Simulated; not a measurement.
Theory: DFT PBE, scalar-relativistic, plane waves, PAW. Several structures of Hf4N were relaxed, and the powder pattern of one of them was computed from 10° to 70° in 2θ (λ = 1.5406 Å; lines under 1 % are left out).

Cu Kα1 powder pattern (kinematic, no thermal factors).
| 2θ (°) | relative intensity |
| --- | --- |
| 34.40 | 100 |
| 39.93 | 54 |
| 57.74 | 38 |
| 68.97 | 42 |

Question: Which structure gives it?
A.

```cif
data_structure
_symmetry_space_group_name_H-M 'Pm-3m'
_symmetry_Int_Tables_number 221
_cell_length_a 4.5123
_cell_length_b 4.5123
_cell_length_c 4.5123
_cell_angle_alpha 90.000
_cell_angle_beta 90.000
_cell_angle_gamma 90.000
_cell_volume 91.87
loop_
_atom_site_label
_atom_site_type_symbol
_atom_site_symmetry_multiplicity
_atom_site_Wyckoff_symbol
_atom_site_fract_x
_atom_site_fract_y
_atom_site_fract_z
_atom_site_occupancy
Hf1 Hf 3 d 0.50000 0.00000 0.00000 1
Hf2 Hf 1 b 0.50000 0.50000 0.50000 1
N1 N 1 a 0.00000 0.00000 0.00000 1
```

B.

```cif
data_structure
_symmetry_space_group_name_H-M 'P-3m1'
_symmetry_Int_Tables_number 164
_cell_length_a 3.2150
_cell_length_b 3.2150
_cell_length_c 10.2897
_cell_angle_alpha 90.000
_cell_angle_beta 90.000
_cell_angle_gamma 120.000
_cell_volume 92.11
loop_
_atom_site_label
_atom_site_type_symbol
_atom_site_symmetry_multiplicity
_atom_site_Wyckoff_symbol
_atom_site_fract_x
_atom_site_fract_y
_atom_site_fract_z
_atom_site_occupancy
Hf1 Hf 2 d 0.66667 0.33333 0.87378 1
Hf2 Hf 2 d 0.66667 0.33333 0.37701 1
N1 N 1 a 0.00000 0.00000 0.00000 1
```

C.

```cif
data_structure
_symmetry_space_group_name_H-M 'Cmce'
_symmetry_Int_Tables_number 64
_cell_length_a 6.4162
_cell_length_b 11.2804
_cell_length_c 5.1590
_cell_angle_alpha 90.000
_cell_angle_beta 90.000
_cell_angle_gamma 90.000
_cell_volume 373.40
loop_
_atom_site_label
_atom_site_type_symbol
_atom_site_symmetry_multiplicity
_atom_site_Wyckoff_symbol
_atom_site_fract_x
_atom_site_fract_y
_atom_site_fract_z
_atom_site_occupancy
Hf1 Hf 8 f 0.50000 0.16615 0.26093 1
Hf2 Hf 8 e 0.25000 0.07647 0.75000 1
N1 N 4 a 0.50000 0.00000 0.50000 1
```

D.

```cif
data_structure
_symmetry_space_group_name_H-M 'R-3m:H'
_symmetry_Int_Tables_number 166
_cell_length_a 3.2116
_cell_length_b 3.2116
_cell_length_c 31.0995
_cell_angle_alpha 90.000
_cell_angle_beta 90.000
_cell_angle_gamma 120.000
_cell_volume 277.80
loop_
_atom_site_label
_atom_site_type_symbol
_atom_site_symmetry_multiplicity
_atom_site_Wyckoff_symbol
_atom_site_fract_x
_atom_site_fract_y
_atom_site_fract_z
_atom_site_occupancy
Hf1 Hf 6 c 0.33333 0.66667 0.29174 1
Hf2 Hf 6 c 0.00000 0.00000 0.20744 1
N1 N 3 a 0.00000 0.00000 0.00000 1
```

Answer: A. Its strongest line, at 2θ = 34.40°, has d = λ/(2 sin θ) = 2.605 Å and is the (1 1 1) reflection of the conventional Pm-3m cell with a = 4.512 Å. The others have their strongest lines at 36.7° (B); 36.6° (C); 35.3° (D).

The cells needn't be stable.
